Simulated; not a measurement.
# Na2ZnF4 in 8 trial structures

Na2ZnF4 was placed in 8 structures, borrowed from other compounds or built from prototypes, and relaxed with PBEsol and then r2SCAN+rVV10 in a plane-wave code, symmetry kept. Energies are static, from a final single point; gaps are the least over its mesh and special points. All cells are spin-unpolarised, without nuclear motion, and some may be hypothetical.

```
                 start  ends in  volume (Å³/atom)  energy, r2SCAN+rVV10 (meV/atom)  gap, r2SCAN+rVV10 (eV)    shaken (PBEsol)
K2PdCl4 type (No. 123)   P4/mmm             13.35                              214                    3.76      falls 147 meV
 Al2ZnS4 type (No. 82)      I-4             17.75                              149                    5.30  returns (7 atoms)
 Al2ZnSe4 type (No. 6)     Cmmm             13.31                                0                    5.33  returns (7 atoms)
 Ti2NiS4 type (No. 12)     C2/m             11.84                               11                    5.26  returns (7 atoms)
Cu2HgI4 type (No. 121)    I-42m             15.31                              132                    5.04  returns (7 atoms)
 Li2VF4 type (No. 139)   I4/mmm             12.34                               37                    5.00  returns (7 atoms)
 K2MgH4 type (No. 139)   I4/mmm             12.93                               51                    4.46        falls 9 meV
  Zr2FeS4 type (No. 8)     C2/m             12.51                                7                    5.22  returns (7 atoms)
```
Energies count from the lowest cell; the last column tells what a randomly displaced small cell does when relaxed without symmetry, which tests only the distortions that fit it.

The two lowest cells, from Al2ZnSe4 type (No. 6) and Zr2FeS4 type (No. 8), differ by 7 meV an atom, too little for a functional to decide. Other structures, not tried here, could lie lower.

The cells shaken are PBEsol's, whose volumes can differ from those tabled by ten per cent. The falls are PBEsol's, in meV an atom on the shaken cell's own mesh; a cell that falls isn't a minimum, and its place in the table may change once it distorts.

The cells in order of energy (the first three):
- Al2ZnSe4 type (No. 6): Cmmm, 13.31 Å³ an atom. Na has 6 F at 2.28–2.29 Å; Zn has 6 F at 2.00–2.06 Å; F has 1 Zn at 2.00 Å and 4 Na at 2.28 Å; F has 2 Zn at 2.06 Å and 2 Na at 2.29 Å.
- Zr2FeS4 type (No. 8): C2/m, 12.51 Å³ an atom. Na has 6 F at 2.20–2.38 Å; Zn has 6 F at 1.93–2.12 Å; F has 2 Zn at 2.12 Å and 3 Na at 2.30–2.38 Å; F has 1 Zn at 1.93 Å and 3 Na at 2.20–2.24 Å.
- Ti2NiS4 type (No. 12): C2/m, 11.84 Å³ an atom. Around Na lie 6 F at 2.19–2.48 Å; around Zn lie 6 F at 1.94–2.09 Å; around F lie 1 Zn at 1.94 Å and 3 Na at 2.19–2.48 Å; around F lie 2 Zn at 2.09 Å and 3 Na at 2.26–2.39 Å.

The lowest symmetric cell:
```xyz
7
Lattice="5.5256 0.0000 -0.8626 0.0000 3.1454 0.0000 -0.9572 0.0000 5.5100" Properties=species:S:1:pos:R:3 pbc="T T T"
Na    2.2915    1.5727    4.4923
Na    5.5328    1.5727    1.3061
Zn    2.7700    0.0000    1.7373
F     4.1949    0.0000    0.3367
F     3.7001    1.5727    2.6834
F     1.8400    1.5727    0.7912
F     1.3452    0.0000    3.1379
```

Wall-clock times with 7 atoms in the input: r2SCAN+rVV10 single point (8 runs), 12 to 36 s each; r2SCAN+rVV10 relaxation (8 runs), 33 s to 2.5 min each; PBEsol relaxation (16 runs), 14 s to 3 min each. They ran on 4 threads of Arm Neoverse V1 or Arm Neoverse V2. Launch command: `dft run input.yaml --threads 4 --pin off --max-ram 4608MiB --backend cpu --events-out ev --progress --plain --runs-dir out`. This isn't a like-for-like benchmark. The hosts were shared, so the times are rough. The program was a development build.
